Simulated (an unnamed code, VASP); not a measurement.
HfS2: VASP beside the unnamed code

```
Hf S
1.0
     3.62241    0.00000    0.00000
    -1.81121    3.13710    0.00000
     0.00000    0.00000   32.00000
Hf S
1 2
Direct
  0.00000 0.00000 0.50000
  0.33333 0.66667 0.54540
  0.66667 0.33333 0.45460
```

The cell was built by a generator and needn't be a form met in nature.

Alike in both runs: functional PBE; dispersion D3(BJ); k mesh 6 × 6 × 1; occupations gaussian, width 0.1 eV; no spin polarisation.

The unnamed code relaxed the structure, and its values are those at the end. VASP's run is a single point on that final structure, the one shown.

```csv
,VASP,unnamed code
version,VASP 6.6.1,unnamed code
potentials or method,"VASP PAW PBE potentials, release 64 (Hf_pv, S)","scalar-relativistic, plane waves, PAW"
plane-wave cutoff (eV),520,420
valence electrons in the cell,22,38
```

The unnamed code gave:

| Item | Value |
| --- | --- |
| gap on the k mesh at the Fermi level (eV) | 1.22 |
| least direct gap on the mesh (eV) | 2.05 |
| rms of the force components (eV/Å) | 0.001 |

Q: Estimate VASP's values.

A: gap on the k mesh at the Fermi level (eV): 1.24; least direct gap on the mesh (eV): 2.07; rms of the force components (eV/Å): 0.031.

The functional is the same, so the differences come from potentials, cutoffs and numerics. The two sets of potentials don't hold the same shells in valence.

Caveats: spin-orbit coupling is left out, which moves the levels of the heavy elements. A hybrid or GW would open this gap; PBE tends to underestimate it.

Time and hardware:

- unnamed code: 26 s of wall time on 1 thread of an Arm Neoverse V2, started by `dft run input.yaml --threads 1 --pin off --max-ram 3072MiB --backend cpu --events-out ev --progress --plain --runs-dir out`.

Each time is that of a single run on a shared host, so it is rough. The unnamed code's time covers its whole relaxation, of 6 steps. The unnamed code was a development build.
